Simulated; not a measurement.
## InGa2As3: balancing the decomposition

All numbers below come from DFT PBE, scalar-relativistic, plane waves, PAW. All cells share a 420 eV cutoff and Γ-centred k meshes spaced at most about 0.3 Å⁻¹ (about 0.25 or finer for metals, 2π included). No spin polarisation.

Formation energies are uncorrected and refer to the elements' standard structures at the same level.

These are static total energies at zero pressure. The k mesh leaves some 4 meV/atom of noise in the energy of each metallic cell. The reference form of As is held partly by dispersion forces, which this level lacks.

A trial structure of InGa2As3 (reached from: In and Ga ordered on zinc blende sites; relaxed: space group P3m1 (No. 156), a = 4.166 Å, c = 10.242 Å) has a formation energy of -0.290 eV/atom. At its composition the lowest mixture among the elements and 9 reference phases computed alike (others may be missing) consists of these:

```
       phase             source  ΔE_f (eV/atom)
GaAs (F-43m)                COD          -0.352
InAs (F-43m)  Materials Project          -0.244
```

Question: Write the balanced decomposition and find its energy per atom, per formula unit and per mole of formula units.

Answer: Balancing In, Ga and As gives InGa2As3 → 2 GaAs + InAs. The left side holds 6 atoms, and the products take 4/6 (GaAs) and 2/6 (InAs) of them. The mixture therefore lies at 4/6 × (-0.352) + 2/6 × (-0.244) = -0.316 eV/atom. The reaction energy is -0.316 − (-0.290) = -0.026 eV/atom. Times 6 atoms that is -0.156 eV per InGa2As3, and times 96.485 it is -15 kJ per mole of InGa2As3. Decomposition is downhill, so the trial structure is unstable against this mixture. A margin this small is within the errors of the functional.
